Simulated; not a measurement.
Free-standing sheet of LuClF, relaxed with PBE+D3(BJ):

```
CELL_PARAMETERS angstrom
3.45307 0.00000 0.00000
-1.72653 2.99045 0.00000
0.00000 0.00000 32.00000
ATOMIC_POSITIONS crystal
Lu 0.00000 0.00000 0.50578
F 0.33333 0.66667 0.54423
Cl 0.33333 0.66667 0.44999
```

All runs: unnamed code, plane waves and PAW. First level: PBE+D3(BJ), scalar-relativistic. Plane waves to 420 eV, a k mesh through Γ of 9×9×1 on the computed 3-atom cell and Gaussian smearing (0.02 eV); collinear spin with starting moments 0.2 0.0 0.0 μB. No periodic images along c.

| Quantity | Value |
| --- | --- |
| Band gap on the sampled k points | 0.63 eV |
| Least direct gap | 1.23 eV |
| Ionisation potential from the Kohn-Sham band edge | 3.47 eV (top face), 4.22 eV (bottom face) |
| Electron affinity from the Kohn-Sham band edge | 2.84 eV (top face), 3.59 eV (bottom face) |
| Nature of the gap | between opposite spins; within one spin it is 1.60 eV (up) and 4.58 eV (down) at most |
| Moment | 1.00 μB per cell |

(1) What does PBE+D3(BJ) with spin-orbit coupling give at the same atoms (9×9×1 mesh, 420 eV, moments along c)?

The easy axis wasn't searched, and levels with spin-orbit coupling depend on the moments' direction.

The sheet is a generated trial structure of the 1H type, which may not exist. Gaps are read on the k points sampled, so a band crossing between them can be missed.

Answers

(1) Band gap on the sampled k points 0.62 eV; least direct gap 1.23 eV; ionisation potential from the Kohn-Sham band edge 3.46 eV (top face), 4.20 eV (bottom face); electron affinity from the Kohn-Sham band edge 2.84 eV (top face), 3.58 eV (bottom face).

Wall time of the runs with 3 atoms in the input: PBE+D3(BJ) single point, 23 s; PBE+D3(BJ) single point with spin-orbit coupling, 55 s. They ran on 4 threads of Intel Xeon Platinum 8488C (Sapphire Rapids). Launch command: `dft run input.yaml --threads 4 --pin off --max-ram 10240MiB --backend cpu --events-out ev --progress --plain --runs-dir out`. This isn't a like-for-like benchmark. The hosts were shared with other jobs. The program was a development build.
